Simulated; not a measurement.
# Zr-91 nuclear quadrupole resonance in ZrO2

Cell: a Materials Project structure (computed, not necessarily an observed phase), ions relaxed with PBE at fixed cell.

Space group Pbca (No. 61); a = 5.5540, b = 9.9822, c = 5.7836 Å.

| site | Wyckoff | site symmetry | x | y | z |
| --- | --- | --- | --- | --- | --- |
| Zr | 8c | 1 | 0.1474 | 0.1298 | 0.9064 |
| O9 | 8c | 1 | 0.8284 | 0.0144 | 0.8451 |
| O11 | 8c | 1 | 0.4751 | 0.2320 | 0.8766 |

One atom of each set is listed.

Level of theory: DFT, r2SCAN, plane waves and PAW (field gradients read without the response of the frozen cores, which leaves them typically 4 to 6 % off), scalar-relativistic, 500 eV cutoff, Γ-centred 5×3×4 k-points, Fermi–Dirac smearing 0.02 eV.

Zr-91: I = 5/2, Q = -176.0 mb (year-2017 value). Static lattice, zero field.

Question: The simulated lines lie at 5.23, 6.98 MHz. What are |C_Q|, η and |V_zz| at Zr?

Answer: For I = 5/2 and η = 0 the lines are 3|C_Q|/20 and twice that; η pulls their ratio below 2. Here |C_Q| = 25.0 MHz, η = 0.66 and |V_zz| = 5.87 × 10²¹ V/m². The calculation gives V_zz positive; the lines don't show the sign. The site has 6 O at 2.04–2.15 Å.

Without spin–orbit coupling (the program notes it for Zr) the gradients can shift by some per cent, and by up to a factor of two, as the program warns.

Cost: the run behind this (24 atoms in its input) took 1.9 min of wall time on one thread of Intel Xeon Platinum 8259CL (Skylake/Cascade Lake), with a peak memory of 1.5 GiB. Launch command: `dft run input.yaml --threads 1 --pin off --max-ram 3072MiB --backend cpu --events-out ev --progress --plain --runs-dir out`. The host was shared, and the program was a development build.
